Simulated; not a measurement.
The calculation used DFT PBE, scalar-relativistic, plane waves, PAW. All cells share a 420 eV cutoff and Γ-centred k meshes spaced at most about 0.3 Å⁻¹ (about 0.25 or finer for metals, 2π included). Spin is collinear in cells that carry moments; the others ran without spin or lost their moments.

Temperature and zero-point effects are left out.

Task: Order these relaxed structures of Ti3Sb2Se3 by energy, lowest first, with the energy over the lowest of them.
A.
(parallel moments up to 0.5 μB)
```xyz
16
Lattice="8.3147 0.0000 0.0000 -4.1573 7.2007 0.0000 0.0000 0.0000 5.5202" Properties=species:S:1:pos:R:3 pbc="T T T"
Ti    2.6154    4.5300    1.3801
Ti   -1.5420    2.6708    1.3801
Ti    3.0839    0.0000    1.3801
Ti   -2.6154    4.5300    4.1402
Ti    1.5420    2.6708    4.1402
Ti    5.2308    0.0000    4.1402
Sb    0.0000    4.8005    0.0000
Sb    0.0000    4.8005    2.7601
Sb    4.1573    2.4002    2.7601
Sb    4.1573    2.4002    0.0000
Se    6.0803    0.0000    1.3801
Se    1.1172    1.9350    1.3801
Se   -3.0401    5.2657    1.3801
Se    3.0401    5.2657    4.1402
Se    2.2344    0.0000    4.1402
Se   -1.1172    1.9350    4.1402
```

B.
(no moments)
```xyz
8
Lattice="3.5500 0.0000 0.0000 -1.7750 3.0744 0.0000 0.0000 0.0000 16.7071" Properties=species:S:1:pos:R:3 pbc="T T T"
Ti    1.7750    1.0248    1.5020
Ti    0.0000    2.0496   15.2051
Ti    0.0000    0.0000    8.3536
Sb    0.0000    2.0496    3.5213
Sb    1.7750    1.0248   13.1858
Se    0.0000    0.0000    0.0000
Se    0.0000    2.0496    9.8999
Se    1.7750    1.0248    6.8072
```

Result: B (0 meV/atom), A (246 meV/atom). Forms: B P-3m1; A P6_3/mcm. Counting Sb or Se atoms around Ti (for each partner element, those within 1.25 times its shortest distance or 1.15 times the sum of covalent radii, where it is the nearest in units of that sum or under 1.3): B has Ti 6; A has Ti 9. A holds Sb–Sb chains (shortest 2.76 Å); in B the shortest Sb–Sb distance is 3.55 Å. Both come from invented guesses.

No dispersion correction is applied, so the spacing and binding between layers, chains or molecules are poorly described (P-3m1), and this can change margins and order among such cells. These runs have no spin–orbit coupling, which can matter for Sb. The magnetic state reached may not be the lowest. Cells relaxed within their symmetry can be saddle points. Some structure types and database cells were kept out of the candidates from the start, so a known form may be missing.
